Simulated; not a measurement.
A trial form of GaSb₃

Computed with DFT PBE, scalar-relativistic, plane waves, PAW. Cutoff 420 eV, Gaussian smearing, Γ-centred meshes. Cell and atoms relax first on a coarse mesh, the cell is then made exact in the group found at 0.06 to 0.08 Å, and last on a converged mesh; the steps can't lower the symmetry of their start. No spin polarisation.

This trial cell of GaSb₃ was written down by chemical analogy (P3m1, No. 156). Its size is a guess.

```cif
data_structure
_symmetry_space_group_name_H-M 'P3m1'
_symmetry_Int_Tables_number 156
_cell_length_a 4.2000
_cell_length_b 4.2000
_cell_length_c 7.2000
_cell_angle_alpha 90.000
_cell_angle_beta 90.000
_cell_angle_gamma 120.000
_cell_volume 109.99
loop_
_atom_site_label
_atom_site_type_symbol
_atom_site_symmetry_multiplicity
_atom_site_Wyckoff_symbol
_atom_site_fract_x
_atom_site_fract_y
_atom_site_fract_z
_atom_site_occupancy
Ga1 Ga 1 b 0.33333 0.66667 0.13100 1
Sb1 Sb 1 a 0.00000 0.00000 0.00000 1
Sb2 Sb 1 b 0.33333 0.66667 0.50300 1
Sb3 Sb 1 c 0.66667 0.33333 0.69700 1
```

Formation energies are uncorrected and refer to the elements' standard structures at the same level.

Q: Where does the relaxation end?

A: The symmetry stays P3m1 (No. 156). The volume per atom grows by 13.9 %, from 27.5 to 31.3 Å³. The shortest distance goes from 2.60 Å (Ga–Sb) to 2.70 Å (Ga–Sb). Conventional cell: a = 4.394 Å, c = 7.495 Å. Ga is surrounded by 4 Sb at 2.70–2.75 Å; Sb on its first site has 3 Ga at 2.70 Å and 3 Sb at 3.44 Å; around Sb on its second site lie 1 Ga at 2.75 Å and 3 Sb at 2.94 Å; Sb on its third site has 3 Sb at 2.94 Å and 3 Sb at 3.44 Å.

```cif
data_structure
_symmetry_space_group_name_H-M 'P 1'
_symmetry_Int_Tables_number 1
_cell_length_a 4.3935
_cell_length_b 4.3935
_cell_length_c 7.4945
_cell_angle_alpha 90.000
_cell_angle_beta 90.000
_cell_angle_gamma 120.000
_cell_volume 125.29
loop_
_atom_site_label
_atom_site_type_symbol
_atom_site_fract_x
_atom_site_fract_y
_atom_site_fract_z
_atom_site_occupancy
Ga1 Ga 0.33333 0.66667 0.13110 1
Sb1 Sb 0.00000 0.00000 0.00637 1
Sb2 Sb 0.33333 0.66667 0.49743 1
Sb3 Sb 0.66667 0.33333 0.69610 1
```

Q: How does it come out in energy, and is it a metal?

A: The energy over the elements is 0.00 eV/atom. The gap on the 12×12×6 mesh of the 4-atom cell is 0 eV (a metal).

The formation energy is too near zero to say whether this cell lies below the elements.

The last run used Gaussian smearing of 0.10 eV. The k mesh leaves some 4 meV/atom of noise in the energy of each metallic cell. Spin–orbit coupling, which can matter for Sb, is left out. A later test with randomly moved atoms came back to the same energy, though modes that don't fit the test's cell weren't probed. Another cell of the same search, in P3m1, lies 25 meV/atom lower, so this cell isn't the stable form at this level.

Timing: 3 of the runs behind this (PBE cell relaxation; inputs of 4 to 8 atoms) took 14 s to 3.3 min of wall time each, on one thread of Intel Xeon 6975P-C (Granite Rapids). Launch command: `dft run input.yaml --threads 1 --pin off --max-ram 2560MiB --backend cpu --events-out ev --progress --plain --runs-dir out`. The hosts were shared, so the times are rough. The program was a development build.
